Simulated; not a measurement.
A generator proposed this cell of BeZn5O6.

```
Be Zn O
1.0
     3.16817    0.00000    0.00000
     0.00000    4.48046    0.00000
     0.00000    0.00000    9.50450
Be Zn O
1 5 6
Direct
  0.00000 0.00000 0.00000
  0.00000 0.00000 0.66667
  0.50000 0.50000 0.83333
  0.50000 0.50000 0.16667
  0.00000 0.00000 0.33333
  0.50000 0.50000 0.50000
  0.00000 0.50000 0.66667
  0.50000 0.00000 0.83333
  0.00000 0.50000 0.00000
  0.50000 0.00000 0.16667
  0.00000 0.50000 0.33333
  0.50000 0.00000 0.50000
```

Theory: DFT PBE, scalar-relativistic, plane waves, PAW. Cutoff 420 eV; k points 6×4×2 on the computed 12-atom cell (Γ-centred); Gaussian smearing, width 0.10 eV; no spin polarisation.

Formation energies are uncorrected and refer to the elements' standard structures at the same level (O₂ as a molecule).

Task: Estimate its pressure, forces and energy as it stands.

Result: The pressure is -18.9 GPa (the mean over three directions, positive in compression), the largest force is 1.18 eV/Å, and the energy is −1.19 eV/atom against the elements. The shortest distance is 2.24 Å.

Task: How much does it gain on relaxing, and where does it end?

Result: Relaxing gains about 0.15 eV/atom in 12 ionic steps and ends at −1.343 eV/atom on the finer mesh. The symmetry stays Pmmm (No. 47). The volume per atom shrinks by 15.1 %, from 11.2 to 9.5 Å³. The shortest distance goes from 2.24 Å (Be–O and Zn–O) to 1.95 Å (Be–O). Conventional cell: a = 2.950 Å, b = 4.293 Å, c = 9.042 Å. Be is surrounded by 4 O at 1.95 Å and 2 O at 2.15 Å; Zn on a site of symmetry mm2 is surrounded by 6 O at 2.15–2.22 Å; O on a site of symmetry mm2 has 6 Zn at 2.13–2.15 Å; 5 more sites not described.

The last run used a 10×6×4 mesh (in the run's order of axes) for its 12-atom cell and Gaussian smearing of 0.02 eV. The relaxation can't lower the symmetry of the start. Symmetry constrained the relaxation, so the result can be a saddle point.

Wall time of the runs with 12 atoms in the input, where recorded: PBE single point, 26 s; PBE cell relaxation (2 runs), 3.6 to 4.6 min each. They ran on one thread of Intel Xeon at 2.5 GHz (Skylake/Cascade Lake). Launch command: `dft run input.yaml --threads 1 --pin off --max-ram 2560MiB --backend cpu --events-out ev --progress --plain --runs-dir out`. Each time covers all that its run computed. The hosts were shared, so the times are rough. The program was a development build.
